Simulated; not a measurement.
Runs of the program on PtRh. It takes space group Fm-3m (No. 225, cubic). Conventional cell: a = 4.870 Å, b = 4.870 Å, c = 4.870 Å, α = 90.00°, β = 90.00°, γ = 90.00°. Rh (site symmetry m-3m) is surrounded by 6 Pt at 2.43 Å. Around Pt (site symmetry m-3m) lie 6 Rh at 2.43 Å. The cell was built by a generator and needn't be a form met in nature.

```csv
level,gap on the mesh (eV),pressure (GPa),relaxed volume (Å³/atom)
RPBE+D4,none,0.0,16.55
PBEsol+D4,none,0.0,16.25
BLYP+D4,none,0.0,(a)
revPBE+D3(BJ),none,0.0,16.55
PBEsol+D3(BJ),none,0.0,16.09
```

Alike in all rows: task relaxation of cell and atoms; potentials or basis built-in PAW; no spin polarisation; cell relaxed; k mesh 9 × 9 × 9; cutoff (eV) 420; smearing fermi-dirac 0.05 eV.

Fill in the values left out.

(a) 17.12.

Caveats: the plane-wave basis is chosen anew once the cell has moved, so the energies of steps on either side of that aren't comparable; pairwise dispersion overbinds metals, which lowers pressure and volume; the PAW data sets come from PBE, with cores solved anew for the run's functional, which leaves a small shift of forces and pressure; the volume moved by over 15 % (some runs).

A k mesh can miss the band edges, and the runs leave out spin-orbit coupling on Pt, Rh.

A gap of «none» marks a metal or a gap under the smearing width.

Runs at the PBE level aren't shown here.

Wall-clock times with 2 atoms in the input: revPBE+D3(BJ) cell relaxation, 2.9 s; RPBE+D4 cell relaxation, 4.3 s; PBEsol+D3(BJ) cell relaxation, 4.6 s; BLYP+D4 cell relaxation, 4.9 s; PBEsol+D4 cell relaxation, 5.6 s. They ran on 2 threads of AMD EPYC 7R43 (Zen 3) or Intel Xeon 6975P-C (Granite Rapids). This isn't a like-for-like benchmark. The hosts were shared, and the program was a development build.
